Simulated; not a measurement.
**Structure relaxation of Cs₂W**

The calculation used DFT PBE, scalar-relativistic, plane waves, PAW. Cutoff 420 eV, Γ-centred k mesh, Gaussian smearing, no spin polarisation in the final step.

Cs₂W was placed on the anti-beta-cristobalite structure type (Fd-3m, No. 227), with W in place of Si, Cs in place of O, at a guessed volume.

```yaml
crystal:
  lattice:
    - [0.00000, 5.74917, 5.74917]
    - [5.74917, 0.00000, 5.74917]
    - [5.74917, 5.74917, 0.00000]
  atoms:
    - { symbol: Cs, position: [0.62500, 0.62500, 0.62500] }
    - { symbol: Cs, position: [0.12500, 0.62500, 0.62500] }
    - { symbol: Cs, position: [0.62500, 0.62500, 0.12500] }
    - { symbol: Cs, position: [0.62500, 0.12500, 0.62500] }
    - { symbol: W, position: [0.50000, 0.50000, 0.50000] }
    - { symbol: W, position: [0.75000, 0.75000, 0.75000] }
```

Cell and atoms relax at zero pressure; the relaxation can't lower the symmetry of the start. After a coarse first stage the cell is made exact in the group found at 0.06 Å.

Energies over the elements count from the elements' standard structures at the same level, with no empirical corrections.

Question: Which crystal results?

Answer: It keeps Fd-3m (No. 227). The result has the beta-cristobalite structure. Conventional cell: a = 13.877 Å. Around Cs lie 2 W at 3.00 Å; W has 4 Cs at 3.00 Å.

```
Cs W
1.0
     0.00000    6.93849    6.93849
     6.93849    0.00000    6.93849
     6.93849    6.93849    0.00000
Cs W
4 2
Direct
  0.62500 0.62500 0.62500
  0.12500 0.62500 0.62500
  0.62500 0.62500 0.12500
  0.62500 0.12500 0.62500
  0.50000 0.50000 0.50000
  0.75000 0.75000 0.75000
```

Question: What are its volume, energy, density and gap?

Answer: The volume per atom is 111.35 Å³, the density is 2.24 g/cm³ and the energy over the elements is 2.78 eV/atom. The gap on the 6×6×6 mesh is 0 eV (a metal).

The final run used a 6×6×6 mesh on its 6-atom cell and 0.10 eV smearing. For metals, differences of a few meV/atom aren't resolved. Spin–orbit coupling is left out. Symmetry constrained the relaxation, so the result can be a saddle point. The steps took about 5 core-minutes in all.